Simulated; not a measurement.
Molecular dynamics on a 2×2×1 supercell (16 atoms) of ZnCdTe2 (ordering on wurtzite), relaxed with r2SCAN. Forces come from PBE in a plane-wave code: Langevin thermostat and barostat (NPT), 100 K, steps of 1 fs. Computed, non-magnetic; the trajectory is short and the cell small, so nothing here is a converged average. The structure comes from a prototype and may be hypothetical.

```yaml
crystal:
  lattice:
    - [8.922968997, -1.0e-10, 0.0]
    - [-4.4614844984, 7.7275178286, 0.0]
    - [0.0, 0.0, 7.3920711642]
  atoms:
    - { symbol: Zn, position: [0.1666666667, 0.3333333333, -0.0011183048] }
    - { symbol: Cd, position: [0.3333333333, 0.1666666667, 0.5055604899] }
    - { symbol: Te, position: [0.1666666667, 0.3333333333, 0.3575480498] }
    - { symbol: Te, position: [0.3333333333, 0.1666666667, 0.8880097651] }
    - { symbol: Zn, position: [0.1666666667, 0.8333333333, -0.0011183048] }
    - { symbol: Cd, position: [0.3333333333, 0.6666666667, 0.5055604899] }
    - { symbol: Te, position: [0.1666666667, 0.8333333333, 0.3575480498] }
    - { symbol: Te, position: [0.3333333333, 0.6666666667, 0.8880097651] }
    - { symbol: Zn, position: [0.6666666667, 0.3333333333, -0.0011183048] }
    - { symbol: Cd, position: [0.8333333333, 0.1666666667, 0.5055604899] }
    - { symbol: Te, position: [0.6666666667, 0.3333333333, 0.3575480498] }
    - { symbol: Te, position: [0.8333333333, 0.1666666667, 0.8880097651] }
    - { symbol: Zn, position: [0.6666666667, 0.8333333333, -0.0011183048] }
    - { symbol: Cd, position: [0.8333333333, 0.6666666667, 0.5055604899] }
    - { symbol: Te, position: [0.6666666667, 0.8333333333, 0.3575480498] }
    - { symbol: Te, position: [0.8333333333, 0.6666666667, 0.8880097651] }
kpoints:
  mp_grid: { grid: [3, 3, 2] }
hamiltonian:
  xc: pbe
scf:
  occupations: { method: fermi_dirac, width: 0.02 }
md:
  ensemble: npt_langevin
  temperature: 100
  timestep: 1.0
  n_steps: 20
  initial_velocities: maxwell_boltzmann
  seed: 85
```

Run as `dft run input.yaml --threads 4 --pin off --max-ram 3686MiB --backend cpu --events-out ev --progress --plain --runs-dir out`. It ended after 7.7 min on 4 threads of Arm Neoverse N1 (shared host); peak host memory 2.5 GiB.

```
step  t (fs)  T (K)  free energy F from step 0 (meV/atom)  kinetic energy (meV/atom)  pressure (GPa)  volume (Å³/atom)  largest force (eV/Å)
   0       0     94                                   0.0                       12.1            1.23             31.86                  0.03
   1       1     93                                   0.0                       12.0            1.22             31.86                  0.03
   2       2     99                                  -0.1                       12.8            1.20             31.88                  0.04
   3       3    105                                  -0.3                       13.6            1.16             31.91                  0.06
   4       4    102                                  -0.5                       13.2            1.12             31.94                  0.07
   5       5    100                                  -0.7                       12.9            1.06             31.98                  0.08
   6       6    105                                  -0.9                       13.6            0.99             32.04                  0.09
   7       7    109                                  -1.2                       14.1            0.90             32.10                  0.10
   8       8    102                                  -1.5                       13.2            0.81             32.18                  0.12
   9       9     99                                  -1.8                       12.8            0.70             32.26                  0.13
  10      10     91                                  -2.0                       11.7            0.58             32.35                  0.14
  11      11     93                                  -2.1                       12.0            0.47             32.44                  0.15
```

The temperature starts at 94 K, is lowest at step 10 (91 K, 10 fs) and ends at 93 K. The job's limit cut the run after 11 of 20 steps.

Positions (Å) and forces (eV/Å) at step 11:
```
cell (Å): 8.977 0.000 0.000; -4.489 7.775 0.000; 0.000 0.000 7.437
Zn  -0.015   2.580   0.003     0.043   0.068  -0.093
Cd   2.259   1.304   3.745    -0.025  -0.084   0.031
Te   0.012   2.592   2.652    -0.090  -0.059   0.109
Te   2.238   1.301   6.597    -0.017  -0.045  -0.008
Zn  -2.238   6.474   0.003    -0.050   0.029  -0.081
Cd   0.004   5.174   3.761     0.035   0.032  -0.008
Te  -2.233   6.467   2.657    -0.077   0.060   0.087
Te  -0.015   5.187   6.598     0.111  -0.037   0.032
Zn   4.476   2.586  -0.007     0.000   0.030   0.005
Cd   6.729   1.289   3.774     0.079   0.042  -0.079
Te   4.499   2.602   2.673     0.023  -0.029  -0.090
Te   6.728   1.289   6.600    -0.024   0.087   0.034
Zn   2.258   6.503  -0.008    -0.087  -0.113  -0.038
Cd   4.486   5.178   3.776     0.002   0.102  -0.099
Te   2.246   6.490   2.651     0.018  -0.069   0.077
Te   4.477   5.186   6.593     0.058  -0.015   0.120
```
